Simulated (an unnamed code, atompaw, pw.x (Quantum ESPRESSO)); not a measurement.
## indium (In): does the PAW (atompaw) potential hold in the solid?

indium (In), PAW, made with atompaw 4.2.0.5 (PBE, scalar-relativistic). Core [Kr] 4d10, reference 5s1.5 5p1.5. Waves: 5s (bound): rc 2.15 bohr; 5s channel at 0.85 Ry: rc 2.15 bohr; 5p (bound): rc 2.05 bohr; 5p channel at 3.15 Ry: rc 2.15 bohr; 5d channel at 0.45 Ry: rc 2.10 bohr. Local part: troulliermartins scheme with l = 3 at 0.5 Ry, radius 1.85 bohr. Core correction: smooth core density matched at 1.35 bohr. Augmentation charge: sinc compensation charge, radius 1.55 bohr; PAW radius 2.15 bohr; waves and projectors: custom polynom gramschmidtortho.

Atomic tests: cutoffs needed: 15 Ry and 18 Ry (the cutoffs (Ry, on a coarse ladder) from which the occupation-weighted sum of valence levels, in a spherical-Bessel basis at the reference potential, stays within 10 and 1 mRy of its value at 400 Ry); ghost test: ghost states, extra bound levels that the all-electron valence spectrum of the same l lacks: s at -227.3 eV, p at -118.0 eV, d at -17.0 eV; a true bound ghost makes a file unfit for plane-wave use (spherical-Bessel basis up to 400 Ry, 20 bohr box); lowest eigenvalue of the overlap operator: 0.11 (s channel).

Crystal test: bcc In in pw.x 7.5, no spin, 12³ k-points, Fermi–Dirac smearing 0.01 Ry, cutoffs 40/400 Ry. The lattice is a test structure that the element need not adopt, and mesh and smearing are coarse.

pw.x input:

```
&control
  calculation='scf', prefix='x', pseudo_dir='./', outdir='./tmp', tstress=.true., disk_io='low'
/
&system
  ibrav=0, nat=1, ntyp=1, ecutwfc=40, ecutrho=400, nbnd=8,
  occupations='smearing', smearing='fd', degauss=0.01
/
&electrons
  conv_thr=1e-09, mixing_beta=0.4, electron_maxstep=70
/
ATOMIC_SPECIES
In 1.0 In.UPF
CELL_PARAMETERS angstrom
  -1.91593251 1.91593251 1.91593251
  1.91593251 -1.91593251 1.91593251
  1.91593251 1.91593251 -1.91593251
ATOMIC_POSITIONS crystal
In 0.0000 0.0000 0.0000
K_POINTS automatic
12 12 12 0 0 0
```

```bash
pw.x < In.scf.in > In.scf.out
```

Question: How does the run end?

Answer: Failed (c_bands: too many bands are not converged). Note: ghost states, extra bound levels that the all-electron valence spectrum of the same l lacks: s at -227.3 eV, p at -118.0 eV, d at -17.0 eV. A true bound ghost makes a file unfit for plane-wave use. The logarithmic derivative shows an extra or strongly shifted pseudo pole above the reference energy (d near 0.58 Ry). The log shows:

```
     Exchange-correlation= SLA PW PBX PBC
     number of k points=    72  Fermi-Dirac smearing, width (Ry)=  0.0100
     iteration #  1     ecut=    40.00 Ry     beta= 0.40
     c_bands:  5 eigenvalues not converged
     c_bands:  4 eigenvalues not converged
     c_bands:  4 eigenvalues not converged
     c_bands:  4 eigenvalues not converged
     [... 66 repeated lines left out ...]
     negative rho (up, down):  2.033E-02 0.000E+00
     total energy              =    -354.55098173 Ry
     estimated scf accuracy    <       9.12341438 Ry
     iteration #  2     ecut=    40.00 Ry     beta= 0.40
     [... 1 repeated lines left out ...]
     negative rho (up, down):  1.037E-01 0.000E+00
     total energy              =    -355.54180328 Ry
     estimated scf accuracy    <       2.91012351 Ry
     iteration #  3     ecut=    40.00 Ry     beta= 0.40
     negative rho (up, down):  7.683E-02 0.000E+00
     total energy              =    -355.92996770 Ry
     estimated scf accuracy    <       0.00808114 Ry
     iteration #  4     ecut=    40.00 Ry     beta= 0.40
     [... 59 repeated lines left out ...]
     negative rho (up, down):  4.628E-02 0.000E+00
     total energy              =    -356.47292112 Ry
     estimated scf accuracy    <       0.00676390 Ry
     iteration #  5     ecut=    40.00 Ry     beta= 0.40
     [... 24 repeated lines left out ...]
     negative rho (up, down):  5.377E-02 0.000E+00
     total energy              =    -356.60468549 Ry
     estimated scf accuracy    <       0.00184319 Ry
     iteration #  6     ecut=    40.00 Ry     beta= 0.40
     [... 38 repeated lines left out ...]
     negative rho (up, down):  5.787E-02 0.000E+00
     total energy              =    -356.62627041 Ry
     estimated scf accuracy    <       0.00004265 Ry
     iteration #  7     ecut=    40.00 Ry     beta= 0.40
     [... 2 repeated lines left out ...]
     Error in routine c_bands (1):
     too many bands are not converged
```
